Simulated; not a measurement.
**TmP in the rocksalt structure**

Level of theory: DFT, PBE, scalar-relativistic, collinear spin; plane waves to 420 eV with PAW datasets, 10×10×5 k-mesh, Gaussian smearing of 0.05 eV. The datasets are the program's generated set soft_2.

```yaml
crystal:
  lattice:
    - [0.00000, 2.81244, 2.81244]
    - [2.81244, 0.00000, 2.81244]
    - [5.62488, 5.62488, 0.00000]
  atoms:
    - { symbol: Tm, position: [0.50000, 0.50000, 0.25000] }
    - { symbol: P, position: [0.00000, 0.00000, 0.00000] }
    - { symbol: Tm, position: [0.50000, 0.50000, 0.75000] }
    - { symbol: P, position: [0.00000, 0.00000, 0.50000] }
```

The cell was built from a prototype; rock salt is the usual structure of such lanthanide and actinide compounds.

Magnetic state: antiferromagnetic, site spin moments Tm 1.55, -1.55 μB.

Cell and atoms are those of this level's equilibrium.

Path: Γ–X–U | K–Γ–L–W–X, with Γ = (0.000, 0.000, 0.000), X = (0.500, 0.000, 1.000), U = (0.625, 0.250, 1.250), K = (0.375, 0.375, 1.500), L = (0.500, 0.500, 1.000), W = (0.500, 0.250, 1.500) in reciprocal vectors of the calculation's cell.

The run's cell is 2 times the crystal's primitive cell, to hold the magnetic order, so the bands are folded.

**Question.** Is it a metal or an insulator, and if it has a gap, where are the band edges on this path?

**Answer.** A metal: bands cross the Fermi level.

Bands as a text map, energy in eV from the Fermi level (dashes), each leg drawn with the same width, + spin up, o spin down, # both:
```
  4.86 |# ## ###### #   # #  ####     ######  #####   ##
  4.57 | #############     #  #     # #####    ### #####
  4.29 |  # ##       ##  ## #    #         #### # ##    
  4.00 | ###              ####       #      ####        
  3.71 | ##                #### #  ##           #       
  3.43 |#                    # #  ##         #          
  3.14 | #             #    ##    #              #      
  2.86 |                #   ###  #          #           
  2.57 |##              #     ###  #              #     
  2.29 |              ##                                
  2.00 |  #          #     #               #       #    
  1.71 |   #        #    #          #                   
  1.43 |#          #      #    #          #         #   
  1.14 | #  #     #           # #    #   #              
  0.86 |  #  #   #           #   #                   #  
  0.57 | # #  ###         #  #   #    ###             ##
  0.29 |    ##################    ######################
  0.00 |######--#######################--#############--
 -0.29 |################ ########## ####################
 -0.57 |################################################
 -0.86 |  ############# #####     ##########        ####
 -1.14 |  ####    ######### ##   ## ##    ###########   
 -1.43 |################################################
 -1.71 |################################################
 -2.00 |   #       ######   #                 ######    
 -2.29 |      #####   ## ##        # ######         ####
 -2.57 |################################################
 -2.86 |               ##   #      ##       ##          
        Γ      X      UK       Γ       L       W       X
```

Formal charges Tm³⁺, P³⁻ leave Tm³⁺ with an open 4f¹² shell. Nothing in this functional splits the part-filled shell enough, so f states lie at the Fermi level.

Without a U the open 4f shell is pinned at the Fermi level, an artefact: in the real crystal it splits into occupied and empty levels away from it, and its large orbital moment is missing here. These numbers lack spin–orbit coupling. The run wasn't fully tested for a lower electronic state. Site moments are of spin, integrated over atomic spheres. In Pr and Tm monopnictides the crystal field often leaves a singlet without magnetic order, which this picture can't give.

The open shells may stand above their lowest state, and forces and pressures are less sure for it.

Run time: the run behind this (4 atoms in its input, 2 SCF iterations) took 94 s of wall time on 2 threads of Arm Neoverse V2, with a peak memory of 1.9 GiB. Launch command: `dft run input.yaml --threads 2 --pin off --max-ram 2662MiB --backend cpu --events-out ev --progress --plain --runs-dir out`. The host was shared, so the time is rough. The program was a development build.
